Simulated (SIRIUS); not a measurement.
Input of a SIRIUS 7.10.0 run:

The input sirius.json:

```json
{
  "control": {
    "processing_unit": "cpu",
    "verbosity": 2,
    "num_bands_to_print": 22,
    "print_forces": true,
    "print_stress": true
  },
  "parameters": {
    "electronic_structure_method": "pseudopotential",
    "xc_functionals": ["XC_GGA_X_PBE", "XC_GGA_C_PBE"],
    "gk_cutoff": 9.2,
    "pw_cutoff": 18.4,
    "ngridk": [10, 10, 5],
    "shiftk": [0, 0, 0],
    "smearing": "fermi_dirac",
    "smearing_width": 0.0018374661,
    "num_bands": 22,
    "num_mag_dims": 0,
    "num_dft_iter": 100,
    "energy_tol": 1e-08,
    "density_tol": 1e-06
  },
  "iterative_solver": {
    "type": "davidson",
    "min_tolerance": 1e-09,
    "tolerance_scale": [0.1, 0.25]
  },
  "mixer": {
    "type": "anderson",
    "beta": 0.7,
    "max_history": 8
  },
  "settings": {
    "tol_ne": 1e-10,
    "pseudo_grid_cutoff": 6.5
  },
  "unit_cell": {
    "lattice_vectors": [
      [5.571953476546, 0.0, 0.0],
      [-2.785976738273, 4.825453264782, 0.0],
      [0.0, 0.0, 10.979464251844]
    ],
    "atom_coordinate_units": "lattice",
    "atom_types": ["Zr", "As"],
    "atom_files": {
      "As": "As.json",
      "Zr": "Zr.json"
    },
    "atoms": {
      "Zr": [
        [-0.002342, 0.008583, 0.386386]
      ],
      "As": [
        [-0.003396, -0.009064, 0.974097]
      ]
    }
  }
}
```

Potentials or basis: PseudoDojo 0.4.1 PBE standard (scalar relativistic).

Run with:

```console
$ upf_to_json As.upf
$ upf_to_json Zr.upf
$ OMP_NUM_THREADS=1 sirius.scf --input=sirius.json --output=out.json --task=0
```

**Question.** Estimate the band gap on the k mesh.

**Answer.** None (metal or under the smearing width).

**Question.** What does it give for the largest force?

**Answer.** 3.873 eV/Å.

Forces on the atoms (eV/Å):
```
Zr  -0.061  0.119  3.870
As   0.060 -0.119 -3.871
```

Time and hardware: the PBE single point behind this (2 atoms in its input) took 9.1 min of wall time on one thread of Arm Neoverse V1. The host was shared with other jobs, which can slow a run.
